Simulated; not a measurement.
A crystal relaxed with r2SCAN has space group R3m:H (No. 160) and a = 4.165 Å, c = 40.925 Å.

| atom | site | x | y | z |
| --- | --- | --- | --- | --- |
| Ga | 3a | 0.0000 | 0.0000 | 0.0022 |
| Ga | 3a | 0.6667 | 0.3333 | 0.0809 |
| Xx | 3a | 0.3333 | 0.6667 | 0.1641 |
| Xx | 3a | 0.0000 | 0.0000 | 0.2521 |
| As | 3a | 0.6667 | 0.3333 | 0.0208 |
| As | 3a | 0.3333 | 0.6667 | 0.0995 |
| As | 3a | 0.0000 | 0.0000 | 0.1879 |
| As | 3a | 0.6667 | 0.3333 | 0.2758 |

With r2SCAN the gap is 0.15 eV and direct, at Γ. With HSE06 the gap is 0.51 eV and direct, at Γ. With PBE the gap closes, the bands meeting at Γ. Meshes: r2SCAN 8×8×8, HSE06 4×4×4, PBE 8×8×8.

**Question.** Which element is Xx?
A. Al
B. Tl
C. B
D. In

**Answer.** D. Xx is In: an ordered 8-atom cell of InGaAs2 on the zincblende lattice (R3m). Ga is surrounded by 4 As at 2.45–2.52 Å; Ga is surrounded by 4 As at 2.46–2.52 Å; In is surrounded by 4 As at 2.59–2.64 Å; In is surrounded by 4 As at 2.59–2.63 Å; As is surrounded by 4 Ga at 2.46–2.52 Å; As is surrounded by 3 Ga at 2.52 Å and 1 In at 2.64 Å; As is surrounded by 4 In at 2.59–2.63 Å; As is surrounded by 1 Ga at 2.45 Å and 3 In at 2.59 Å.

Note: simulated data, non-magnetic, for a generated structure that need not be the stable one.

Spin-orbit coupling is left out, which matters wherever the heavy atoms make up the band edges.

Wall time of the runs with 8 atoms in the input: PBE band structure, 27 s; PBE relaxation, 36 s; r2SCAN single point, 41 s; r2SCAN relaxation, 77 s; HSE06 single point, 4.7 min. They ran on 4 threads of Intel Xeon at 2.6 GHz (Ice Lake). This isn't a like-for-like benchmark. The hosts were shared with other jobs. The program was a development build.
